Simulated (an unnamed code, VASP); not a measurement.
# SiC: VASP beside the unnamed code

```
C Si
1.0
     3.09121    0.00000    0.00000
    -1.54561    2.67707    0.00000
     0.00000    0.00000   28.00000
C Si
1 1
Direct
  0.33333 0.66667 0.50000
  0.66667 0.33333 0.50000
```

The cell was built by a generator and needn't be a form met in nature.

Alike in both runs: functional PBE; dispersion D3(BJ); k mesh 9 × 9 × 1; occupations gaussian, width 0.02 eV; no spin polarisation.

The unnamed code relaxed the structure, and its values are those at the end. VASP's run is a single point on that final structure, the one shown.

|  | VASP | unnamed code |
| --- | --- | --- |
| version | VASP 6.6.1 | unnamed code |
| potentials or method | VASP PAW PBE potentials, release 64 (C, Si) | scalar-relativistic, plane waves, PAW |
| plane-wave cutoff (eV) | 520 | 420 |
| valence electrons in the cell | 8 | 8 |

|  | VASP | unnamed code | unnamed code less VASP |
| --- | --- | --- | --- |
| gap on the k mesh at the Fermi level (eV) | 2.57 | 2.58 | +0.010 |
| least direct gap on the mesh (eV) | 2.57 | 2.58 | +0.010 |

With one functional, cell and mesh, what is left measures potentials, basis and numerics. The unnamed code warned: «structure_snapped_to_symmetry».
